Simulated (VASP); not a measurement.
Write the native input for VASP 6.6.1 that does the following.

| Quantity | Value |
| --- | --- |
| Task | single point |
| Functional | PBE |
| Potentials or basis | VASP PAW PBE potentials, release 64 (Se, In_d) |
| Cutoff | 520 eV |
| k mesh | 4 × 4 × 4 |
| Occupations | gaussian, width 0.05 eV |
| Spin | no spin polarisation |
| Dipole correction | no |
| Further INCAR settings | ALGO = Normal; EDIFF = 1e-07; NBANDS = 23 |

The structure of In2Se lies in POSCAR:

```
In2Se
1.0
    0.0000000000      3.4565698049      3.4565698049
    3.4565698049      0.0000000000      3.4565698049
    3.4565698049      3.4565698049      0.0000000000
Se In
1 2
Direct
    0.0000000000      0.0000000000      0.0000000000
    0.2500000000      0.2500000000      0.2500000000
    0.7500000000      0.7500000000      0.7500000000
```

The cell comes from a database or a generator and needn't be the stable form of this composition.

These files were run (other wordings do the same):

INCAR

```
PREC = Accurate
ENCUT = 520
EDIFF = 1E-7
ISMEAR = 0
SIGMA = 0.05
LREAL = F
LASPH = T
NELM = 80
ALGO = Normal
ISIF = 2
LWAVE = F
LCHARG = F
GGA = PE
NBANDS = 23
```

KPOINTS

```
regular mesh
0
Gamma
  4 4 4
```

Potentials or basis: VASP PAW PBE potentials, release 64 (Se, In_d).

Run with:

```sh
$ cat potpaw_PBE.64/Se/POTCAR potpaw_PBE.64/In_d/POTCAR > POTCAR
$ mpirun -np 1 vasp_std > vasp.out
```

It gave:

The pressure is 7.8 GPa. The band gap on the k mesh is none (metal or under the smearing width).

Caveat: the k mesh is coarse (spacing up to 0.39 Å⁻¹), so the values aren't converged.

Wall time 21 s on 1 thread of AMD EPYC 7R43 64-Core Processor (Zen 3) (shared host), peak memory 0.17 GiB.
